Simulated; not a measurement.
CsBr in the wurtzite structure (it has left that coordination) at its r2SCAN geometry, run at 2 levels of theory. The cell comes from a prototype generator: it can be a known phase or a hypothetical one. No magnetic order is allowed.

The PBE+SOC input:
```yaml
crystal:
  lattice:
    - [6.2157282582, 0.0, 0.0]
    - [-3.1078641291, 5.3829785747, 0.0]
    - [0.0, 0.0, 7.2620993034]
  atoms:
    - { symbol: Cs, position: [0.3333333333, 0.6666666667, -0.0625094037] }
    - { symbol: Cs, position: [0.6666666667, 0.3333333333, 0.4374905963] }
    - { symbol: Br, position: [0.3333333333, 0.6666666667, 0.4375094037] }
    - { symbol: Br, position: [0.6666666667, 0.3333333333, 0.9375094037] }
kpoints:
  mp_grid: { grid: [6, 6, 4] }
  band_path:
    path:
      - [0.0, 0.0, 0.0]
      - [0.5, 0.0, 0.0]
      - [0.3333333333, 0.3333333333, 0.0]
      - [0.0, 0.0, 0.5]
      - [0.5, 0.0, 0.5]
      - [0.3333333333, 0.3333333333, 0.5]
    npoints: 1
hamiltonian:
  xc: pbe
scf:
  occupations: { method: fixed }
  n_extra_bands: 10
magnetization:
  noncollinear: true
  spin_orbit: true
output:
  forces: true
  stress: true
  eigenvalues: true
  write_density: true
  write_potential: true
  elf: true
  volumetric_format: npy
```

Main results, then, where recorded, the levels near the gap in eV from the Fermi energy (columns number the bands from 0), one row a point of the path (Γ, M, K, A, L, H):
```
Crystal: 4 atoms, lattice volume = 242.984 Å³
Symmetry: 24 space group operations + 24 with time reversal
Magnetic group: BNS 194.264 (UNI 1494)
```
```
Basis set: ecut = 420 eV, 4735 PW (Γ)
Bands: 42, of which v1, the nominal top of the filled ones, is band 32 counted from 1 (31 counted from 0)
k-points: 21 of 144
Free energy (F): -16924.196256 eV
Fermi energy:    -0.024677 eV
--- Stress (GPa, compression-positive) ---
        0.133554       0.000000       0.000000
        0.000000       0.133554       0.000000
        0.000000       0.000000       0.225668
  P = ⅓ Tr σ = 0.1643 GPa (1.643 kbar)
```
```tsv
band_24	band_25	band_26	band_27	band_28	band_29	band_30	band_31	band_32	band_33	band_34	band_35	band_36	band_37
-0.230	-0.230	-0.203	-0.203	-0.145	-0.145	-0.018	-0.018	3.962	3.962	6.163	6.163	6.190	6.190
-0.238	-0.238	-0.189	-0.189	-0.109	-0.109	-0.024	-0.024	5.309	5.309	5.672	5.672	5.703	5.703
-0.338	-0.338	-0.133	-0.133	-0.117	-0.117	0.000	0.000	5.076	5.076	5.168	5.168	6.414	6.414
-0.371	-0.371	-0.371	-0.371	-0.241	-0.241	-0.241	-0.241	4.930	4.930	4.930	4.930	7.245	7.245
-0.366	-0.366	-0.366	-0.366	-0.171	-0.171	-0.171	-0.171	5.674	5.674	5.674	5.674	6.906	6.906
-0.380	-0.380	-0.358	-0.358	-0.194	-0.194	-0.114	-0.114	5.445	5.445	5.453	5.453	6.982	6.982
```

PBE+SOC gives an indirect gap of 3.96 eV, from K to Γ; the least direct gap is 3.98 eV at Γ. Least and direct gap differ so little that the kind isn't settled.

r2SCAN. Against the first input these blocks differ (the band path and keys that only write files left aside):
```yaml
hamiltonian:
  xc: r2scan
scf:
  occupations: { method: fixed }
  n_extra_bands: 5
```
(magnetization left out)

```
Basis set: ecut = 500 eV, 6207 PW (Γ)
Bands: 21, of which v1, the nominal top of the filled ones, is band 16 counted from 1 (15 counted from 0)
k-points: 21 of 144
Free energy (F): -16965.410866 eV
Fermi energy:    -0.485739 eV
--- Stress (GPa, compression-positive) ---
        0.006237       0.000000       0.000000
        0.000000       0.006237       0.000000
        0.000000       0.000000       0.002136
  P = ⅓ Tr σ = 0.0049 GPa (0.049 kbar)
```
```tsv
band_12	band_13	band_14	band_15	band_16	band_17	band_18
-0.249	-0.249	-0.085	0.000	4.662	6.840	6.840
-0.142	-0.101	-0.082	-0.058	5.908	6.271	6.346
-0.125	-0.073	-0.073	-0.049	5.684	5.763	7.282
-0.275	-0.275	-0.275	-0.275	5.634	5.634	7.997
-0.270	-0.270	-0.142	-0.142	6.279	6.279	7.618
-0.281	-0.281	-0.110	-0.110	6.062	6.062	7.721
```

With r2SCAN the gap is 4.66 eV and direct, at Γ. The mean stress is close to zero (0.00 GPa).

Totals of different functionals, or with and without spin-orbit coupling, can't be compared.

Only the levels marked +SOC include spin-orbit coupling.

For some runs the program warns that the potential is rough where the density is thin, which bears on empty states near the vacuum.

Timing: 5 timed runs behind this (inputs of 4 atoms) took 18 to 95 s of wall time each (median 68 s), on 2 threads of Arm Neoverse N1. Among them: PBE band structure, 18 s; r2SCAN single point, 21 s; r2SCAN relaxation, 68 s; PBE relaxation, 95 s. Launch command: `dft run input.yaml --threads 2 --pin off --max-ram 2211MiB --backend cpu --events-out ev --progress --plain --runs-dir out`. The times give a sense of scale, and aren't a controlled comparison. The hosts were shared, and the program was a development build.
